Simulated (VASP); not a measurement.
Zn3Sb2:

```
CELL_PARAMETERS angstrom
4.58059 -0.00077 0.00027
-2.29096 3.96736 0.00046
0.00042 0.00108 7.24172
ATOMIC_POSITIONS crystal
Zn 0.35840 0.70573 0.63931
Zn 0.67474 0.33192 0.38499
Zn 0.99496 0.01211 0.01684
Sb 0.29878 0.66220 0.22384
Sb 0.66494 0.34961 0.76543
```

The cell was built by a generator and needn't be a form met in nature.

Base run:

```yaml
Program: VASP 6.6.1
Functional: revPBE
Potentials_or_basis: VASP PAW PBE potentials, release 64 (Zn, Sb)
Cutoff: 520 eV
k_mesh: 5 × 5 × 3, shifted
Occupations: fermi-dirac, width 0.1 eV
Spin: no spin polarisation
```

Its results: band gap on the k mesh none (metal or under the smearing width); pressure -2.7 GPa; largest force 0.388 eV/Å.

Q: The run is repeated on the same cell with these changes: functional from revPBE to PBE; further incar settings from ALGO = Fast; EDIFF = 1e-06; NBANDS = 31 to ALGO = Normal; EDIFF = 1e-06; NBANDS = 31. What comes out?

A: Band gap on the k mesh none (metal or under the smearing width); pressure -3.9 GPa; largest force 0.374 eV/Å.

Caveats: the PAW data sets were made with another functional, which shifts forces and pressure a little (some runs).

Not every run made on this cell is shown here.

Wall time of the runs with 5 atoms in the input: PBE single point, 2 min; revPBE single point, 2.7 min. They ran on one MPI rank of Intel Xeon 6975P-C (Granite Rapids). Launch command: `mpirun -np 1 vasp_std > vasp.out`. Each time covers all that its run computed. The hosts were shared, so the times are rough.
